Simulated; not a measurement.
## Hf3NbO2: competing structures

All numbers below come from DFT PBE, scalar-relativistic, plane waves, PAW. All cells share a 420 eV cutoff and Γ-centred k meshes spaced at most about 0.3 Å⁻¹ (about 0.25 or finer for metals, 2π included). No spin polarisation.

Formation energies are uncorrected and refer to the elements' standard structures at the same level (O₂ as a molecule).

Temperature and zero-point effects are left out. Larger cells and other orderings weren't all tried, so the list isn't exhaustive. Spin–orbit coupling, which can matter for Hf, is left out. In P-3m1, P6/mmm, P4/mmm an odd number of electrons in the primitive cell allows no gap without spin; a larger cell or a magnetic state could open one. A magnetic state wasn't ruled out in cells without spin, among them P-3m1, P6/mmm, P4/mmm.

Invented guesses were relaxed alike, and ends that match in structure were merged. ΔE counts from the first row. Coordination counts O atoms around Hf and Nb (those within 1.25 times the shortest such distance or 1.15 times the sum of covalent radii, 1.27 where that leaves under three; a plus sign parts nearer from farther groups; the shortest distance is added where it exceeds 1.18 times the sum of covalent radii; a slash parts the counts of unlike sites). The ends were matched against large subsets of the Crystallography Open Database and the Materials Project, so a missing match doesn't prove that a structure is unreported.

```csv
#,reached from,type and space group,atoms,Å³/atom,coordination,ΔE (meV/atom),gap on mesh (eV),in databases
1,Sn2Pd3Au type (P-3m1),P-3m1 (No. 164),6,17.3,"Hf 1/6, Nb 6+6 from 4.8 Å",0,0.00,no match
2,random cell,P6/mmm (No. 191),6,15.5,"Hf 4, Nb 6 from 3.6 Å",228,0.00,no match
3,MgSc3Ru2 type (P4/mmm),P4/mmm (No. 123),6,14.7,"Hf 4/8, Nb 2+8 from 4.2 Å",424,0.00,no match
```

The lowest: Space group P-3m1 (No. 164), trigonal, a = 3.363 Å, c = 10.577 Å. Around Hf on a site of symmetry 3m lie 1 O at 2.18 Å, 3 Nb at 2.96 Å, 6 Hf at 3.36 Å and 3 Hf at 3.62 Å; Hf on a site of symmetry -3m is surrounded by 6 O at 2.13 Å, 6 Hf at 3.36 Å and 6 Hf at 3.62 Å; around Nb lie 6 Hf at 2.96 Å and 6 Nb at 3.36 Å; O is surrounded by 4 Hf at 2.13–2.18 Å and 3 O at 2.61 Å. Its energy over the elements is −1.40 eV/atom. It lies below the elements, which doesn't yet make it stable against other compounds or structures. An observed structure of this formula, if there is one, may be missing.

```
CELL_PARAMETERS angstrom
3.36287 0.00000 0.00000
-1.68143 2.91233 0.00000
0.00000 0.00000 10.57747
ATOMIC_POSITIONS crystal
Hf 0.33333 0.66667 0.71114
Hf 0.66667 0.33333 0.28886
Hf 0.00000 0.00000 0.00000
Nb 0.00000 0.00000 0.50000
O 0.33333 0.66667 0.91765
O 0.66667 0.33333 0.08235
```

The second: Space group P6/mmm (No. 191), hexagonal, a = 6.254 Å, c = 2.752 Å. Hf is surrounded by 4 O at 2.27 Å, 2 Hf at 2.75 Å, 4 Hf at 3.13 Å and 4 Nb at 3.42 Å; Nb is surrounded by 2 Nb at 2.75 Å and 12 Hf at 3.42 Å; around O lie 6 Hf at 2.27 Å and 2 O at 2.75 Å. Counting O atoms around Hf and Nb, the first has Hf 1/6, Nb 6+6 from 4.8 Å and the second has Hf 4, Nb 6 from 3.6 Å. Cells relaxed within their symmetry can be saddle points. Some structure types and database cells were kept out of the candidates from the start, so a known form may be missing.
